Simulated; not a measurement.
Computed with an electronic-structure code, DFT PBE, scalar-relativistic, plane waves, PAW. All cells share a 420 eV cutoff and Γ-centred k meshes spaced at most about 0.3 Å⁻¹ (about 0.25 or finer for metals, 2π included). No spin polarisation.

All energies are static (0 K, no zero-point motion).

Two relaxed structures of Zn2GaO2:

A.

```xyz
5
Lattice="5.3369 0.0000 0.0000 0.0000 5.3369 0.0000 0.0000 0.0000 3.5709" Properties=species:S:1:pos:R:3 pbc="T T T"
Zn    2.6685    0.0000    1.7854
Zn    0.0000    2.6685    1.7854
Ga    2.6685    2.6685    0.0000
O     2.6685    0.0000    0.0000
O     0.0000    2.6685    0.0000
```

B.

```xyz
5
Lattice="-1.9363 1.9363 4.5225 1.9363 -1.9363 4.5225 1.9363 1.9363 -4.5225" Properties=species:S:1:pos:R:3 pbc="T T T"
Zn    0.0000    0.0000    3.0118
Zn    0.0000    0.0000    6.0333
Ga    0.0000    0.0000    0.0000
O     0.0000    1.9363    2.2613
O     1.9363    0.0000    2.2613
```

Question: Which would you expect to be lower, and how large is the difference?

Answer: B is lower, by 140 meV/atom. A has space group P4/mmm (No. 123), 20.3 Å³/atom and no gap on its mesh; B has space group I4/mmm (No. 139), 13.6 Å³/atom and no gap. Counting O atoms around Ga and Zn (those within 1.25 times the shortest such distance or 1.15 times the sum of covalent radii, 1.27 where that leaves under three; the shortest distance is added where it exceeds 1.18 times the sum of covalent radii), A has Zn 2, Ga 4 from 2.7 Å and B has Zn 4, Ga 8 from 3.0 Å. The denser one is the lower, and pressure would at first widen the difference. In A, around Zn lie 2 O at 1.79 Å; Ga is surrounded by 4 O at 2.67 Å (long against the sum of covalent radii); O is surrounded by 2 Zn at 1.79 Å and 2 Ga at 2.67 Å. In B, Zn is surrounded by 4 O at 2.08 Å, 5 Ga at 3.01–3.13 Å and 5 Zn at 3.02–3.12 Å; around Ga lie 8 O at 2.98 Å and 10 Zn at 3.01–3.13 Å; O is surrounded by 4 Zn at 2.08 Å, 4 O at 2.74 Å and 4 Ga at 2.98 Å. Both come from invented guesses. The lowest form computed isn't among them: it has space group P-3m1 (No. 164), 15.7 Å³/atom and lies 245 meV/atom below the best shown.

In P4/mmm, I4/mmm an odd number of electrons in the primitive cell allows no gap without spin; a larger cell or a magnetic state could open one. Cells relaxed within their symmetry can be saddle points. Some types were kept out of the candidates beforehand, so the set may lack a known form.
